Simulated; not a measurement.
## NaSbSe2 (ordering on rocksalt): the band gap by level of theory

All numbers come from a PAW code. Simulation only: non-magnetic, and no claim that this is the phase found in nature.

The cell is NaSbSe2, ordered on the rocksalt lattice (R-3m) with 4 atoms a cell; cell and atoms were relaxed with r2SCAN. Space group R-3m (No. 166), trigonal; a = 4.125 Å, c = 21.061 Å in the conventional setting, 25.86 Å³ an atom. Around Na lie 6 Se at 3.02 Å; around Sb lie 6 Se at 2.90 Å; around Se lie 3 Sb at 2.90 Å and 3 Na at 3.02 Å.

```
Na Sb Se
1.0
     2.06244    1.19075    7.02045
    -2.06244    1.19075    7.02045
     0.00000   -2.38150    7.02045
Na Sb Se
1 1 2
Direct
  0.00000 0.00000 0.00000
  0.50000 0.50000 0.50000
  0.24484 0.24484 0.24484
  0.75516 0.75516 0.75516
```

Relaxed lattice by functional, symmetry kept:
```json
{"functional": "PBE", "k mesh": "8×8×8", "a (Å)": "4.152", "c (Å)": "21.298", "volume (Å³/atom)": "26.50"}
{"functional": "r2SCAN", "k mesh": "6×6×6", "a (Å)": "4.125", "c (Å)": "21.061", "volume (Å³/atom)": "25.86"}
{"functional": "PBEsol", "k mesh": "6×6×6", "a (Å)": "4.091", "c (Å)": "20.972", "volume (Å³/atom)": "25.33"}
```

On this one geometry the levels give:
```tsv
level	k mesh	gap (eV)	kind	edges	least direct gap (eV)	rough cost
LDA	8×8×8	0.55	indirect	Γ–S₀ (0.50) → T	0.83	10 core-seconds
PBE	8×8×8	0.65	indirect	Γ–S₀ (0.50) → T	0.92	14 core-seconds
PBE+SOC	8×8×8	0.60	indirect	Γ–S₀ (0.50) → T	0.84	80 core-seconds
r2SCAN	8×8×8	0.93	indirect	Γ–S₀ (0.50) → T	1.16	29 core-seconds
G0W0@PBE (308 empty bands, 120 eV, 4×4×4)	4×4×4	1.15	–	Γ–S₀ (0.73) → T (mesh)	–	12 core-minutes
```
PBE, PBE+SOC: smearing of 0.02 eV; the others have fixed occupations.
Wave cutoffs: 420 eV, 500 eV (r2SCAN).
Points off the special ones are mesh points or PBE's searched band edges, reused at the other levels.
The G0W0 gap is PBE's gap over the path plus the quasiparticle shift read on the mesh. G0W0 values are finite-basis, finite-mesh values.
Costs come from shared machines and give only the order; PBE's includes the band path.

r2SCAN gives an indirect gap of 0.93 eV, from Γ–S₀ (0.50 of the way from Γ) to T; the least direct gap is 1.16 eV at T. Spin-orbit coupling changes the PBE gap by -0.06 eV, to 0.60 eV.

Set against the finite-basis gap of 1.15 eV from G0W0@PBE (308 empty bands, 120 eV, 4×4×4), the closest functional is r2SCAN, which differs by -0.22 eV; G0W0 itself took about 25 times r2SCAN's cost. The others: PBE -0.50, LDA -0.60 eV. The yardstick's own error is a tenth of an eV or more. Spin-orbit coupling moves the least or the direct gap by up to 0.08 eV, so it is at the margin where a tenth of an eV counts. All these functionals give a gap of the same kind, indirect.

Only the levels marked +SOC include spin-orbit coupling.
